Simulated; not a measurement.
# C started on a N site in β-Si3N4, 168 atoms, charge −1 (first site at 0.167, 0.333, 0.417 in fractions of the cell)

All numbers come from an electronic-structure code (PAW, plane waves, no spin–orbit coupling) at the single k point (¼, ¼, ¼) without its symmetry partners. The atoms were relaxed with PBEsol in a fixed cell; other functionals are single points on those atoms unless said otherwise. The valence top and gap of the host come from its small cell on a dense mesh, with the band extrema sought between the mesh points, lined up by the mean potential, PBEsol gap 4.19 eV, HSE06 gap 5.76 eV. The charge correction uses an assumed dielectric constant of 8.

Cell: a = 15.249 Å, b = 15.249 Å, c = 8.731 Å, α = 90.00°, β = 90.00°, γ = 120.00°.

Nearest atoms after relaxation, from the placed atom (for vacancies from the middle of the vacant sites): Si at 1.74 Å, Si at 1.74 Å, Si at 1.74 Å, N at 2.84 Å, N at 2.84 Å, N at 2.84 Å, N at 2.90 Å, N at 2.90 Å.

Chemical potentials μ are those of reference phases of the elements at zero temperature by the same functional (the usual solids, diamond for C, grey Sn, and the molecules H2, N2, O2, F2, Cl2, Br2 and S8).

```tsv
functional	E(defect) − E(host) − Σ nμ + q·E_VBM (eV)	monopole (eV)	alignment (eV)	formation energy at E_F = VBM (eV)	moment (μB)	wall time, shared host
PBEsol	5.04	0.20	0.01	5.25	0 (no spin)	14 s on NVIDIA GB300 (relaxation)
HSE06	5.80	0.20	0.01	6.01	0 (no spin)	98 s on NVIDIA GB300
```

HSE06 one-electron levels near the gap (the ten most localised at most), from the host's valence top, not corrected for the charge's images:

```
level (eV)  spin  filling  atoms sharing it  element of the atom with most weight
     -0.27  both     2.00              74.7                                spread
     -0.18  both     2.00              48.8                                     N
      1.69  both     2.00               3.2                                     C
```

All elements are taken at their own reference at once; growth conditions shift these energies, within the limits that competing phases set.

One k point and a cell of this size can leave errors of several tenths of an eV in such numbers.
